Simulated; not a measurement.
An input:

```yaml
crystal:
  lattice:
    - [3.2030520135, 0.0, 0.0]
    - [-1.6015260067, 2.7739244133, 0.0]
    - [0.0, 0.0, 10.461167876]
  atoms:
    - { symbol: Mg, position: [0.0, 0.0, 0.0] }
    - { symbol: Mg, position: [0.0, 0.0, 0.5] }
    - { symbol: Mg, position: [0.3333333333, 0.6666666667, 0.25] }
    - { symbol: Mg, position: [0.6666666667, 0.3333333333, 0.75] }
hamiltonian:
  xc: r2scan
  pseudopotentials:
    kind: paw
    paw:
      Mg: "pseudopotentials/Mg.paw"
basis:
  ecutwfc: 500
  fft_grid_basis: typed
kpoints:
  mp_grid: { grid: [11, 11, 3], shift: [0, 0, 0] }
magnetization:
  spin_polarized: false
scf:
  occupations: { method: fermi_dirac, width: 0.1 }
relax:
  max_steps: 60
  f_tol: 0.01
  cell: {}
```

Output

```
Engine: dft, x86_64-unknown-linux-gnu
Pseudopotentials: kind: paw
Pseudopotential: Mg, paw, valence charge 10, recommended cutoff 500 eV (meta_gga) 
Functional definition: r2SCAN
  parameter k0 = 0.174
  parameter k1 = 0.065
  parameter a1 = 4.9479
  exchange = r2scan_x(k0 = k0, k1 = k1, a1 = a1)
  correlation = r2scan_c
Crystal: 4 atoms, lattice volume = 92.948 Å³
Basis set: ecut = 500 eV, 2349 PW (Γ), exchange–correlation on 96×96×320 points (64 copies of the dense FFT grid, shifted against one another)
Bands: 24, of which v1, the nominal top of the filled ones, is band 20 counted from 1 (19 counted from 0)
Symmetry: 24 space group operations
Space group: P63/mmc (ITA 194), of the structure as read, at distance tolerance 4.5e-5 Å
k-points: 32 of 363
Non-local potential: Mg, projectors of the file, l = 0: 3, l = 1: 2, l = 2: 1
PAW form: soft (Blöchl's): semilocal exchange-correlation on the pseudo side does not see the compensation charge
PAW frozen core: Mg, regenerated for the run's functional (the file was generated under x = pbe(κ = 0.804, μ = 0.2195149727645171), c = pbe(β = 0.06672455060314922))
PAW one-centre angular grid: Mg, 302 points (default); XC on 224 Gauss nodes
Initial density: superposition of atomic densities (neutral atoms: chi_scale 0, normalization atom), corrected by the library's trained network
Initial wavefunctions: pseudopotential atomic-orbital guess
Functional: x = r2scan, c = r2scan; τ floored in thin density (d = 2e-4 eV/Å³)
SCF iter   1: F=—  HF=-7705.618463 eV  |F-HF|=—  |Δ(HF+E_count)|=         —  Δρ=7.31e-3  dr2=1.65e-2  dr2_τ=1.16e-3  ethr=1.77e-3  ⟨swp⟩=5.6  Hψ=3177  notcnv=0
SCF iter   2: F=—  HF=-7705.634058 eV  |F-HF|=—  |Δ(HF+E_count)|=   1.56e-2  Δρ=3.16e-3  dr2=4.39e-3  dr2_τ=1.11e-4  ethr=4.13e-5  ⟨swp⟩=2.0  Hψ=1792  notcnv=0
SCF iter   3: F=—  HF=-7705.635083 eV  |F-HF|=—  |Δ(HF+E_count)|=   1.03e-3  Δρ=9.20e-4  dr2=8.17e-4  dr2_τ=1.46e-5  ethr=1.10e-5  ⟨swp⟩=2.0  Hψ=1395  notcnv=0
SCF iter   4: F=—  HF=-7705.635293 eV  |F-HF|=—  |Δ(HF+E_count)|=   2.10e-4  Δρ=1.70e-4  dr2=3.93e-5  dr2_τ=6.19e-7  ethr=2.04e-6  ⟨swp⟩=1.0  Hψ=768  notcnv=0
SCF iter   5: F=—  HF=-7705.635285 eV  |F-HF|=—  |Δ(HF+E_count)|=   7.89e-6  Δρ=3.41e-5  dr2=6.96e-7  dr2_τ=2.32e-8  ethr=9.81e-8  ⟨swp⟩=3.0  Hψ=1260  notcnv=0
SCF iter   6: F=-7705.635285 eV  HF=-7705.635285 eV  |F-HF|=3.99e-9  |Δ(HF+E_count)|=   6.84e-7  Δρ=5.67e-6  dr2=2.10e-8  dr2_τ=4.10e-10  ethr=2.50e-10  ⟨swp⟩=4.1  Hψ=2725  notcnv=0
SCF 1 converged in 6 iterations: F = -7705.635285 eV  dr2 = 2.10e-8
...
iter 1 solved again at ethr=1.47e-9 eV; its pass at ethr=3.10e-3 eV (dr2=5.88e-7 eV) is discarded
SCF iter   1: F=—  HF=-7705.643238 eV  |F-HF|=—  |Δ(HF+E_count)|=         —  Δρ=1.60e-5  dr2=3.33e-8  dr2_τ=3.71e-7  ethr=1.47e-9  ⟨swp⟩=3.7  Hψ=5882  notcnv=0
SCF iter   2: F=—  HF=-7705.643239 eV  |F-HF|=—  |Δ(HF+E_count)|=   6.36e-7  Δρ=8.55e-6  dr2=1.26e-8  dr2_τ=3.15e-9  ethr=8.34e-11  ⟨swp⟩=2.0  Hψ=1428  notcnv=0
SCF iter   3: F=—  HF=-7705.643239 eV  |F-HF|=—  |Δ(HF+E_count)|=   4.45e-8  Δρ=1.36e-6  dr2=1.18e-9  dr2_τ=8.31e-11  ethr=3.14e-11  ⟨swp⟩=2.0  Hψ=1411  notcnv=0
SCF iter   4: F=—  HF=-7705.643239 eV  |F-HF|=—  |Δ(HF+E_count)|=   1.10e-9  Δρ=3.07e-7  dr2=5.41e-11  dr2_τ=5.03e-12  ethr=2.95e-12  ⟨swp⟩=2.0  Hψ=1411  notcnv=0
SCF iter   5: F=-7705.643239 eV  HF=-7705.643239 eV  |F-HF|=1.82e-12  |Δ(HF+E_count)|=  1.12e-10  Δρ=6.66e-8  dr2=3.89e-12  dr2_τ=4.81e-13  ethr=1.00e-12  ⟨swp⟩=4.0  Hψ=2331  notcnv=0
SCF 4 converged in 5 iterations: F = -7705.643239 eV  dr2 = 3.89e-12
relax step   4: F+E_penalty+E_count = -7705.64323868 eV  Δ(F+E_penalty+E_count) = +4.298e-4 eV  max|allowed force component| = 3.932e-17 eV/Å  Δτ_max = 0.0000 Å  P = +0.006 GPa  Ω = 90.506 Å³  stress off target by 7.42e-3 GPa  SCF on the basis re-selected at this cell (its energy is not comparable with the rows above)  (5 SCF iters)
basis re-selected at this cell: Δ(F+E_penalty+E_count) = +4.298e-4 eV, ΔP = +0.002 GPa vs the last step (what re-selecting the basis moved, of the pressure what is left beyond the Pulay correction that the steps carried, after the strain that the cell walked since its last selection, with what the two solves' SCF thresholds leave and, on support functions, any second-order correction that the steps lacked; it is no measure of the basis error at this ecutwfc). This SCF's stress stands 7.42e-3 GPa from its target on what of the cell is left free (relax.cell.stress_tol is 5.00e-2 GPa) and its largest allowed force component is 3.93e-17 eV/Å (relax.f_tol is 1.00e-2 eV/Å): within both
SCF converged after 5 iterations
Free energy (F): -7705.643239 eV
Harris-Foulkes:  -7705.643239 eV  (|F-HF|=1.82e-12)
Internal energy: -7705.607730 eV  (E = F + TS)
E sigma→0 (E₀):  -7705.625484 eV
Entropy (-TS):   -0.035509 eV (-8.877 meV/atom)
Fermi energy:    5.779793 eV
--- Per-component energies (eV) ---
  E_band       = -1481.672798
  E_kinetic    = 297.488934
  E_local      = -6464.048572  (includes V_loc(G=0)·N_el)
  E_nonlocal   = 383.547308
  E_hartree    = 2309.053860
  E_xc         = -105.669451
  E_vxc        = -153.417831  (∫ρ·V_xc dr)
  E_paw        = -1185.029219  (= ΣΔE_a)
  E_vpaw       = -173.362438  (= ΣTr[D̂ρ^β])
  E_aug_tail   = -0.000006  (compensation charges beyond the density's cutoff)
  E_vtau       = 10.011979  (kinetic-family band-sum trace: ∫τ·v_τ [+ j·A + Jᵃ·Aᵃ] dr)
  E_ewald      = -2940.845751
  E_core_change = -0.104833  (= ΣΔE_core)
  E_smearing   = -0.035509  (= −TS)
  E_closure    = -0.000000  (closes the sum)
  Σ components = -7705.643239   (vs F -7705.643239, Δ=0.00e0)
--- Forces (eV/Å), atoms counted from 1 ---
  atom   1  Mg    -0.00000000     0.00000000     0.00000000
  atom   2  Mg    -0.00000000     0.00000000     0.00000000
  atom   3  Mg    -0.00000000    -0.00000000    -0.00000000
  atom   4  Mg     0.00000000     0.00000000     0.00000000
  max |Σ_I F_I| component: 9.25e-18 eV/Å
--- Stress (GPa, compression-positive) ---
        0.005138      -0.000000       0.000000
       -0.000000       0.005138       0.000000
        0.000000       0.000000       0.007420
  P = ⅓ Tr σ = 0.0059 GPa (0.059 kbar)
--- Relaxed structure (3 steps of the walk, 3 accepted, 1 SCFs on fresh bases) ---
  F+E_penalty+E_count = -7705.64323868 eV   max|allowed force component| = 3.932e-17 eV/Å   (the final SCF, on the basis selected at the relaxed cell)
  cell:  # Å, volume = 90.5058 Å³
    - [3.179810547201911, -2.86580817426091e-11, 0.0]
    - [-1.589905273576137, 2.753796713112881, 0.0]
    - [0.0, 0.0, 10.335776198447105]
  atoms:
    - { symbol: Mg, position: [1.4551694648635255e-34, 4.050071187479335e-35, 9.588685743233029e-38] }
    - { symbol: Mg, position: [1.6948356006383607e-34, -3.182198789866971e-35, 0.5000000000000001] }
    - { symbol: Mg, position: [0.33333333333333326, 0.6666666666666666, 0.25000000000000006] }
    - { symbol: Mg, position: [0.666666666666667, 0.3333333333333333, 0.7500000000000001] }
```

Command:

```sh
dft run input.yaml --threads 1 --pin off --max-ram 3584MiB --backend cpu --events-out ev --progress --plain --runs-dir out
```

On 1 thread of Intel(R) Xeon(R) Platinum 8259CL CPU @ 2.50GHz (Skylake/Cascade Lake) (shared host) this took about 40 s of wall time and 39 s of CPU time.
